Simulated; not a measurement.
# The perfect (8,0) SiC nanotube

Aim: is the (8,0) SiC nanotube a metal or a semiconductor?

Program: an electronic-structure code. Level of theory: DFT PBE, plane waves, PAW; relaxation of a wire's period, in the first sound run; inputs show where later runs differ. Results are calculated unless marked as measured.

## 1. Set-up

The cell holds 32 atoms: 16 Si and 16 C. Cell: a = 14.695 Å, b = 14.695 Å, c = 5.370 Å, α = 90.0°, β = 90.0°, γ = 90.0°. Vacuum lies along a and b. The structure's axis is c.

## 2. Relaxing the period

Band widths follow the bond lengths, so the wire is relaxed first. The atoms and the third cell vector are free; the box across stays fixed as vacuum. A Fermi-Dirac smearing is set since the result may be a metal. The pressure printed is a third of the stress's trace over the whole box, vacuum included; only the stress along the axis is relaxed.

File input.yaml:

```yaml
crystal:
  lattice:
    - [14.695, 0.0, 0.0]
    - [0.0, 14.695, 0.0]
    - [0.0, 0.0, 5.37]
  atoms:
    - { symbol: Si, position: [0.231371215, 0.500001013, 0.0] }
    - { symbol: Si, position: [0.310051061, 0.689950966, 0.0] }
    - { symbol: Si, position: [0.310051061, 0.310051061, 0.0] }
    - { symbol: Si, position: [0.500001013, 0.768630812, 0.0] }
    - { symbol: Si, position: [0.500001013, 0.231371215, 0.0] }
    - { symbol: Si, position: [0.689950966, 0.689950966, 0.0] }
    - { symbol: Si, position: [0.768630812, 0.500001013, 0.0] }
    - { symbol: C, position: [0.231371215, 0.500001013, 0.333333333] }
    - { symbol: C, position: [0.310051061, 0.689950966, 0.333333333] }
    - { symbol: C, position: [0.310051061, 0.310051061, 0.333333333] }
    - { symbol: C, position: [0.500001013, 0.768630812, 0.333333333] }
    - { symbol: C, position: [0.500001013, 0.231371215, 0.333333333] }
    - { symbol: C, position: [0.689950966, 0.689950966, 0.333333333] }
    - { symbol: C, position: [0.689950966, 0.310051061, 0.333333333] }
    - { symbol: C, position: [0.768630812, 0.500001013, 0.333333333] }
    - { symbol: Si, position: [0.251819441, 0.602801187, 0.5] }
    - { symbol: Si, position: [0.251819441, 0.39720084, 0.5] }
    - { symbol: Si, position: [0.39720084, 0.748182586, 0.5] }
    - { symbol: Si, position: [0.39720084, 0.251819441, 0.5] }
    - { symbol: Si, position: [0.602801187, 0.748182586, 0.5] }
    - { symbol: Si, position: [0.602801187, 0.251819441, 0.5] }
    - { symbol: Si, position: [0.748182586, 0.602801187, 0.5] }
    - { symbol: Si, position: [0.748182586, 0.39720084, 0.5] }
    - { symbol: C, position: [0.251819441, 0.602801187, 0.833333333] }
    - { symbol: C, position: [0.251819441, 0.39720084, 0.833333333] }
    - { symbol: C, position: [0.39720084, 0.748182586, 0.833333333] }
    - { symbol: C, position: [0.39720084, 0.251819441, 0.833333333] }
    - { symbol: C, position: [0.602801187, 0.748182586, 0.833333333] }
    - { symbol: C, position: [0.602801187, 0.251819441, 0.833333333] }
    - { symbol: C, position: [0.748182586, 0.602801187, 0.833333333] }
    - { symbol: C, position: [0.748182586, 0.39720084, 0.833333333] }
    - { symbol: Si, position: [0.689950966, 0.310051061, 0.0] }
kpoints:
  mp_grid: { grid: [1, 1, 15] }
scf:
  occupations: { method: fermi_dirac, width: 0.05 }
hamiltonian:
  xc: pbe
relax:
  cell: { fix: [a, b, alpha, beta, gamma] }
  max_steps: 45
  f_tol: 0.03
```

On the command line:

```sh
$ dft run input.yaml --threads 4 --pin off --max-ram 16384MiB --backend cpu --events-out ev --progress --plain --runs-dir out
```

Numbers of over 12 decimals in the logs are rounded to 6 here.

Log:

```text
Engine: dft, aarch64-unknown-linux-gnu
Pseudopotentials: kind: paw
Pseudopotential: Si, paw, valence charge 4, recommended cutoff 420 eV (normal), Si.paw
Pseudopotential: C, paw, valence charge 4, recommended cutoff 420 eV (normal), C.paw
Functional definition: PBE
  parameter kappa = 0.804
  parameter beta = 0.066725
  exchange = pbe_x(kappa = kappa, mu = beta*pi^2/3)
  correlation = pbe_c(beta = beta)
Crystal: 32 atoms, lattice volume = 1159.614 Å³
Basis set: ecut = 420 eV, 22597 PW (Γ), exchange–correlation on 200×200×72 points (8 copies of the dense FFT grid, shifted against one another)
Bands: 96, of which v1, the nominal top of the filled ones, is band 64 counted from 1 (63 counted from 0)
Symmetry: 8 space group operations
Space group: P4mm (ITA 99), of the structure as read, at distance tolerance 1.1e-4 Å
k-points: 8 of 15 (time reversal used)
Non-local potential: Si, projectors of the file, l = 0: 2, l = 1: 2, l = 2: 2
Non-local potential: C, projectors of the file, l = 0: 2, l = 1: 2, l = 2: 1
PAW form: soft (Blöchl's): semilocal exchange-correlation on the pseudo side does not see the compensation charge
PAW one-centre angular grid: Si, 110 points (default); XC on 64 Gauss nodes
PAW one-centre angular grid: C, 110 points (default); XC on 64 Gauss nodes
Initial density: superposition of atomic densities (neutral atoms: chi_scale 0, normalization atom), corrected by the library's trained network
Initial wavefunctions: pseudopotential atomic-orbital guess
Functional: x = pbe(κ = 0.804, μ = 0.219515), c = pbe(β = 0.066725)
SCF iter   1: F=—  HF=-14174.768787 eV  |F-HF|=—  |Δ(HF+E_count)|=         —  Δρ=1.95e-3  dr2=3.31e-2  ethr=1.77e-3  ⟨swp⟩=11.6  Hψ=5032  notcnv=0  defer=64
preconditioner: auto → Resta (q_TF=auto, 1.890 Å⁻¹)  ε∞=2.6  [insulator: Δε(μ)=1.224 eV  Ē_g=9.857 eV  σ=0.050 eV  W_gap=1.00  n_scr=134 (ndim 8)  ℏωp=12.3 eV  f_vac=0.512  D(μ)=0.00/eV (n_scr^D=0)  ε∞_Penn≈2.6  vacuum switching on, ρ_ref=7.0e-3 e/Å³]
SCF iter   2: F=—  HF=-14174.790498 eV  |F-HF|=—  |Δ(HF+E_count)|=   2.17e-2  Δρ=1.03e-3  dr2=7.17e-3  ethr=2.58e-5  ⟨swp⟩=2.2  Hψ=1438  notcnv=0  defer=162
SCF iter   3: F=—  HF=-14174.801963 eV  |F-HF|=—  |Δ(HF+E_count)|=   1.15e-2  Δρ=2.73e-4  dr2=1.47e-3  ethr=5.60e-6  ⟨swp⟩=2.2  Hψ=1037  notcnv=0  defer=162
SCF iter   4: F=—  HF=-14174.802446 eV  |F-HF|=—  |Δ(HF+E_count)|=   4.83e-4  Δρ=5.94e-5  dr2=6.78e-5  ethr=1.15e-6  ⟨swp⟩=2.1  Hψ=933  notcnv=0  defer=162
SCF iter   5: F=—  HF=-14174.803373 eV  |F-HF|=—  |Δ(HF+E_count)|=   9.27e-4  Δρ=3.70e-5  dr2=2.03e-5  ethr=5.29e-8  ⟨swp⟩=2.0  Hψ=1089  notcnv=0  defer=162
SCF iter   6: F=—  HF=-14174.803371 eV  |F-HF|=—  |Δ(HF+E_count)|=   2.59e-6  Δρ=7.44e-6  dr2=8.68e-7  ethr=1.59e-8  ⟨swp⟩=2.0  Hψ=1064  notcnv=0  defer=162
SCF iter   7: F=—  HF=-14174.803371 eV  |F-HF|=—  |Δ(HF+E_count)|=   4.55e-7  Δρ=4.98e-6  dr2=4.58e-7  ethr=6.78e-10  ⟨swp⟩=2.0  Hψ=1089  notcnv=0  defer=162
SCF iter   8: F=-14174.803371 eV  HF=-14174.803371 eV  |F-HF|=3.60e-10  |Δ(HF+E_count)|=   7.77e-8  Δρ=1.13e-6  dr2=2.13e-8  ethr=7.81e-11  ⟨swp⟩=3.5  Hψ=2850  notcnv=0
SCF 1 converged in 8 iterations: F = -14174.803371 eV  dr2 = 2.13e-8
  greatest PAW one-centre occupation: 0.653 electrons in one spin orbital (limit 2), on the C atom at site 14 (counted from 0), in its partial waves of l = 0
relax step   1: F+E_penalty+E_count = -14174.80337126 eV  Δ(F+E_penalty+E_count) = +0.000e0 eV  max|allowed force component| = 6.761e-1 eV/Å  Δτ_max = 0.0000 Å  P = +0.627 GPa  Ω = 1159.614 Å³  fix = [a, b, alpha, beta, gamma]  reactions: a +1.009, b +1.009 GPa  (8 SCF iters, dr2 threshold 1.00e-7 eV, accepted)
Crystal: 32 atoms, lattice volume = 1156.169 Å³
Basis set: ecut = 420 eV, 22541 PW (Γ), exchange–correlation on 200×200×72 points (8 copies of the dense FFT grid, shifted against one another)
Initial density: handed on by an earlier stage of this run
Initial wavefunctions: those handed on with the density
iter 1 solved again at ethr=1.38e-3 eV; its pass at ethr=3.10e-3 eV (dr2=1.77e0 eV) is discarded
SCF iter   1: F=—  HF=-14175.804825 eV  |F-HF|=—  |Δ(HF+E_count)|=         —  Δρ=8.24e-3  dr2=1.78e0  ethr=1.38e-3  ⟨swp⟩=3.0  Hψ=3604  notcnv=0
preconditioner: auto → Resta (q_TF=auto, 1.891 Å⁻¹)  ε∞=2.6  [insulator: Δε(μ)=1.367 eV  Ē_g=9.880 eV  σ=0.050 eV  W_gap=1.00  n_scr=134 (ndim 8)  ℏωp=12.4 eV  f_vac=0.509  D(μ)=0.00/eV (n_scr^D=0)  ε∞_Penn≈2.6  vacuum switching on, ρ_ref=7.1e-3 e/Å³]
SCF iter   2: F=—  HF=-14175.349402 eV  |F-HF|=—  |Δ(HF+E_count)|=   4.55e-1  Δρ=2.67e-3  dr2=3.87e-2  ethr=1.38e-3  ⟨swp⟩=3.9  Hψ=1677  notcnv=0  defer=26
SCF iter   3: F=—  HF=-14175.339988 eV  |F-HF|=—  |Δ(HF+E_count)|=   9.41e-3  Δρ=1.06e-3  dr2=5.58e-3  ethr=3.02e-5  ⟨swp⟩=2.0  Hψ=1369  notcnv=0  defer=34
SCF iter   4: F=—  HF=-14175.339654 eV  |F-HF|=—  |Δ(HF+E_count)|=   3.35e-4  Δρ=2.58e-4  dr2=6.66e-4  ethr=4.36e-6  ⟨swp⟩=2.0  Hψ=1192  notcnv=0  defer=34
SCF iter   5: F=—  HF=-14175.339902 eV  |F-HF|=—  |Δ(HF+E_count)|=   2.48e-4  Δρ=6.95e-5  dr2=2.87e-5  ethr=5.20e-7  ⟨swp⟩=2.0  Hψ=1247  notcnv=0  defer=34
SCF iter   6: F=-14175.339912 eV  HF=-14175.339913 eV  |F-HF|=1.27e-6  |Δ(HF+E_count)|=   1.15e-5  Δρ=1.25e-5  dr2=2.23e-6  ethr=2.50e-9  ⟨swp⟩=5.0  Hψ=2770  notcnv=0
SCF 2 converged in 6 iterations: F = -14175.339912 eV  dr2 = 2.23e-6
  greatest PAW one-centre occupation: 0.652 electrons in one spin orbital (limit 2), on the C atom at site 13 (counted from 0), in its partial waves of l = 0
relax step   2: F+E_penalty+E_count = -14175.33991205 eV  Δ(F+E_penalty+E_count) = -5.365e-1 eV  max|allowed force component| = 7.106e-2 eV/Å  Δτ_max = 0.0837 Å  P = -0.004 GPa  Ω = 1156.169 Å³  energy of the carried Pulay correction = +1.653e-3 eV  fix = [a, b, alpha, beta, gamma]  reactions: a +0.180, b +0.180 GPa  (6 SCF iters, dr2 threshold 3.20e-6 eV, accepted)
Crystal: 32 atoms, lattice volume = 1153.901 Å³
Basis set: ecut = 420 eV, 22509 PW (Γ), exchange–correlation on 200×200×72 points (8 copies of the dense FFT grid, shifted against one another)
iter 1 solved again at ethr=5.69e-6 eV; its pass at ethr=3.10e-3 eV (dr2=7.28e-3 eV) is discarded
SCF iter   1: F=—  HF=-14175.350601 eV  |F-HF|=—  |Δ(HF+E_count)|=         —  Δρ=8.81e-4  dr2=9.69e-3  ethr=5.69e-6  ⟨swp⟩=3.5  Hψ=3292  notcnv=0  defer=2
preconditioner: auto → Resta (q_TF=auto, 1.891 Å⁻¹)  ε∞=2.6  [insulator: Δε(μ)=1.352 eV  Ē_g=9.913 eV  σ=0.050 eV  W_gap=1.00  n_scr=134 (ndim 8)  ℏωp=12.4 eV  f_vac=0.508  D(μ)=0.00/eV (n_scr^D=0)  ε∞_Penn≈2.6  vacuum switching on, ρ_ref=7.1e-3 e/Å³]
[...]
relax step   3: F+E_penalty+E_count = -14175.34868324 eV  Δ(F+E_penalty+E_count) = -8.771e-3 eV  max|allowed force component| = 2.157e-2 eV/Å  Δτ_max = 0.0131 Å  P = -0.005 GPa  Ω = 1153.901 Å³  energy of the carried Pulay correction = +2.744e-3 eV  fix = [a, b, alpha, beta, gamma]  reactions: a +0.002, b +0.002 GPa  (6 SCF iters, dr2 threshold 3.44e-7 eV, accepted)
Initial wavefunctions: pseudopotential atomic-orbital guess (no wavefunctions were taken with the density)
iter 1 solved again at ethr=2.26e-7 eV; its pass at ethr=3.10e-3 eV (dr2=2.89e-4 eV) is discarded
SCF iter   1: F=—  HF=-14175.345441 eV  |F-HF|=—  |Δ(HF+E_count)|=         —  Δρ=1.46e-5  dr2=4.28e-7  ethr=2.26e-7  ⟨swp⟩=7.5  Hψ=7875  notcnv=0  defer=1
preconditioner: auto → Resta (q_TF=auto, 1.891 Å⁻¹)  ε∞=2.6  [insulator: Δε(μ)=1.352 eV  Ē_g=9.910 eV  σ=0.050 eV  W_gap=1.00  n_scr=134 (ndim 8)  ℏωp=12.4 eV  f_vac=0.509  D(μ)=0.00/eV (n_scr^D=0)  ε∞_Penn≈2.6  vacuum switching on, ρ_ref=7.1e-3 e/Å³]
SCF iter   2: F=—  HF=-14175.345900 eV  |F-HF|=—  |Δ(HF+E_count)|=   4.58e-4  Δρ=7.25e-6  dr2=1.16e-7  ethr=3.35e-10  ⟨swp⟩=3.2  Hψ=1861  notcnv=0  defer=1
SCF iter   3: F=—  HF=-14175.345900 eV  |F-HF|=—  |Δ(HF+E_count)|=   2.53e-7  Δρ=3.22e-6  dr2=2.17e-8  ethr=9.08e-11  ⟨swp⟩=2.1  Hψ=1277  notcnv=0  defer=1
SCF iter   4: F=—  HF=-14175.345900 eV  |F-HF|=—  |Δ(HF+E_count)|=   6.65e-8  Δρ=2.94e-7  dr2=9.05e-10  ethr=1.69e-11  ⟨swp⟩=2.0  Hψ=1258  notcnv=0  defer=1
SCF iter   5: F=-14175.345900 eV  HF=-14175.345900 eV  |F-HF|=1.09e-11  |Δ(HF+E_count)|=  1.22e-10  Δρ=1.37e-7  dr2=1.91e-10  ethr=1.00e-12  ⟨swp⟩=5.0  Hψ=2611  notcnv=0
SCF 4 converged in 5 iterations: F = -14175.345900 eV  dr2 = 1.91e-10
relax step   4: F+E_penalty+E_count = -14175.34589984 eV  Δ(F+E_penalty+E_count) = +2.783e-3 eV  max|allowed force component| = 2.168e-2 eV/Å  Δτ_max = 0.0000 Å  P = -0.009 GPa  Ω = 1153.901 Å³  fix = [a, b, alpha, beta, gamma]  reactions: a +0.001, b +0.001 GPa  stress off target by 2.69e-2 GPa on what of the cell is left free  SCF on the basis re-selected at this cell (its energy is not comparable with the rows above)  (5 SCF iters)
basis re-selected at this cell: Δ(F+E_penalty+E_count) = +2.783e-3 eV, ΔP = -0.003 GPa vs the last step (what re-selecting the basis moved, of the pressure what is left beyond the Pulay correction that the steps carried, after the strain that the cell walked since its last selection, with what the two solves' SCF thresholds leave and, on support functions, any second-order correction that the steps lacked; it is no m [...]
SCF converged after 5 iterations
Free energy (F): -14175.345900 eV
Harris-Foulkes:  -14175.345900 eV  (|F-HF|=1.09e-11)
Internal energy: -14175.345899 eV  (E = F + TS)
E sigma→0 (E₀):  -14175.345899 eV
Entropy (-TS):   -0.000001 eV (-0.000 meV/atom)
Fermi energy:    -0.142015 eV
--- Per-component energies (eV) ---
  E_band       = -835.777432
  E_kinetic    = 2102.758593
  E_local      = -15651.686477  (includes V_loc(G=0)·N_el)
  E_nonlocal   = 841.600154
  E_hartree    = 6859.581735
  E_xc         = -1654.558627
  E_vxc        = -1702.479017  (∫ρ·V_xc dr)
  E_paw        = -9791.697082  (= ΣΔE_a)
  E_vpaw       = -145.134205  (= ΣTr[D̂ρ^β])
  E_aug_tail   = 0.000231  (compensation charges beyond the density's cutoff)
  E_ewald      = 3118.655575
  E_smearing   = -0.000001  (= −TS)
  E_closure    = 0.000000  (closes the sum)
  Σ components = -14175.345900   (vs F -14175.345900, Δ=0.00e0)
--- Forces (eV/Å), atoms counted from 1 ---
  atom   1  Si     0.00051891     0.00000000     0.02093713
  atom   2  Si     0.00199133    -0.00199133     0.02165485
  atom   3  Si     0.00199133     0.00199133     0.02165485
  atom   4  Si     0.00000000    -0.00051891     0.02093713
  atom   5  Si     0.00000000     0.00051891     0.02093713
  atom   6  Si    -0.00199133    -0.00199133     0.02165485
  atom   7  Si    -0.00051891    -0.00000000     0.02093713
  atom   8  C     -0.00184396    -0.00000000    -0.02094903
  atom   9  C     -0.00181041     0.00181041    -0.02168067
  atom  10  C     -0.00181041    -0.00181041    -0.02168067
  atom  11  C     -0.00000000     0.00184396    -0.02094903
  atom  12  C     -0.00000000    -0.00184396    -0.02094903
  atom  13  C      0.00181041     0.00181041    -0.02168067
  atom  14  C      0.00181041    -0.00181041    -0.02168067
  atom  15  C      0.00184396     0.00000000    -0.02094903
  atom  16  Si     0.00150279    -0.00078280     0.02134788
  atom  17  Si     0.00150279     0.00078280     0.02134788
  atom  18  Si     0.00078280    -0.00150279     0.02134788
  atom  19  Si     0.00078280     0.00150279     0.02134788
  atom  20  Si    -0.00078280    -0.00150279     0.02134788
  atom  21  Si    -0.00078280     0.00150279     0.02134788
  atom  22  Si    -0.00150279    -0.00078280     0.02134788
  atom  23  Si    -0.00150279     0.00078280     0.02134788
  atom  24  C     -0.00202951     0.00078625    -0.02132675
  atom  25  C     -0.00202951    -0.00078625    -0.02132675
  atom  26  C     -0.00078625     0.00202951    -0.02132675
  atom  27  C     -0.00078625    -0.00202951    -0.02132675
  atom  28  C      0.00078625     0.00202951    -0.02132675
  atom  29  C      0.00078625    -0.00202951    -0.02132675
  atom  30  C      0.00202951     0.00078625    -0.02132675
  atom  31  C      0.00202951    -0.00078625    -0.02132675
  atom  32  Si    -0.00199133     0.00199133     0.02165485
  max |Σ_I F_I| component: 1.82e-5 eV/Å
--- Stress (GPa, compression-positive) ---
        0.000694      -0.000000      -0.000000
       -0.000000       0.000694      -0.000000
       -0.000000      -0.000000      -0.026902
  P = ⅓ Tr σ = -0.0085 GPa (-0.085 kbar)
--- Relaxed structure (3 steps of the walk, 3 accepted, 1 SCFs on fresh bases) ---
  F+E_penalty+E_count = -14175.34589984 eV   max|allowed force component| = 2.168e-2 eV/Å   (the final SCF, on the basis selected at the relaxed cell)
  cell:  # Å, volume = 1153.9011 Å³
    - [14.695, 0.0, 0]
    - [0.0, 14.695, 0.0]
    - [0, 0.0, 5.343544]
  atoms:
    - { symbol: Si, position: [0.232447, 0.5, -0.00035123] }
    - { symbol: Si, position: [0.310806, 0.689194, -0.000359529] }
    - { symbol: Si, position: [0.310806, 0.310806, -0.000359529] }
    - { symbol: Si, position: [0.5, 0.767553, -0.00035123] }
    - { symbol: Si, position: [0.5, 0.232447, -0.00035123] }
    - { symbol: Si, position: [0.689194, 0.689194, -0.000359529] }
    - { symbol: Si, position: [0.767553, 0.5, -0.00035123] }
    - { symbol: C, position: [0.225304, 0.5, 0.333683] }
    - { symbol: C, position: [0.305775, 0.694225, 0.333685] }
    - { symbol: C, position: [0.305775, 0.305775, 0.333685] }
    - { symbol: C, position: [0.5, 0.774696, 0.333683] }
    - { symbol: C, position: [0.5, 0.225304, 0.333683] }
    - { symbol: C, position: [0.694225, 0.694225, 0.333685] }
    - { symbol: C, position: [0.694225, 0.305775, 0.333685] }
    - { symbol: C, position: [0.774696, 0.5, 0.333683] }
    - { symbol: Si, position: [0.252806, 0.602388, 0.499651] }
    - { symbol: Si, position: [0.252806, 0.397612, 0.499651] }
    - { symbol: Si, position: [0.397612, 0.747194, 0.499651] }
    - { symbol: Si, position: [0.397612, 0.252806, 0.499651] }
    - { symbol: Si, position: [0.602388, 0.747194, 0.499651] }
    - { symbol: Si, position: [0.602388, 0.252806, 0.499651] }
    - { symbol: Si, position: [0.747194, 0.602388, 0.499651] }
    - { symbol: Si, position: [0.747194, 0.397612, 0.499651] }
    - { symbol: C, position: [0.246214, 0.605121, 0.833687] }
    - { symbol: C, position: [0.246214, 0.394879, 0.833687] }
    - { symbol: C, position: [0.394879, 0.753786, 0.833687] }
    - { symbol: C, position: [0.394879, 0.246214, 0.833687] }
    - { symbol: C, position: [0.605121, 0.753786, 0.833687] }
    - { symbol: C, position: [0.605121, 0.246214, 0.833687] }
    - { symbol: C, position: [0.753786, 0.605121, 0.833687] }
    - { symbol: C, position: [0.753786, 0.394879, 0.833687] }
    - { symbol: Si, position: [0.689194, 0.310806, -0.000359529] }
```

Run time: 93 s. Hardware: 4 threads of Arm Neoverse V1, shared host; peak memory 2.4 GiB.

Step by step:

```csv
step,energy less that of the first step (eV),largest force component (eV/Å),pressure (GPa),volume (Å³)
1,0.0000,0.6761,0.63,1159.61
2,-0.5365,0.0711,0.00,1156.17
3,-0.5453,0.0216,-0.01,1153.90
4*,-0.5425,0.0217,-0.01,1153.90
```

Relaxation steps marked * repeat the geometry before them on a plane-wave basis chosen anew for their cell, so energy and pressure can jump there.

The run keeps the 8 symmetry operations that it works with, so distortions that break them were not tested.

```csv
cell as run,before,after,change
c (Å),5.370,5.344,-0.5 %
```

The atoms that moved most (Å, along periodic axes as changes of fractional coordinates times the final cell, across vacuum about the mean position):

```csv
atom,dx,dy,dz,length
C8,-0.089,0.000,0.002,0.089
C12,0.000,-0.089,0.002,0.089
C11,0.000,0.089,0.002,0.089
C15,0.089,0.000,0.002,0.089
C25,-0.082,-0.034,0.002,0.089
C27,-0.034,-0.082,0.002,0.089
C24,-0.082,0.034,0.002,0.089
C29,0.034,-0.082,0.002,0.089
```

This step gave:

| Item | Value |
| --- | --- |
| cell length along the wire | 5.344 Å |

The cell's length comes to 5.344 Å with spin left out.

(Part 1 of 3 ends here.)

[Logs are printed without paths, hosts, clocks, repeated set-up lines and the standing remarks that a program may print on its own settings, such as how far it seeks lower states.]

[Hosts, paths, dates, database ids (printed as entryN), source tags and the programs' standing remarks are cut or masked in the printed files.]
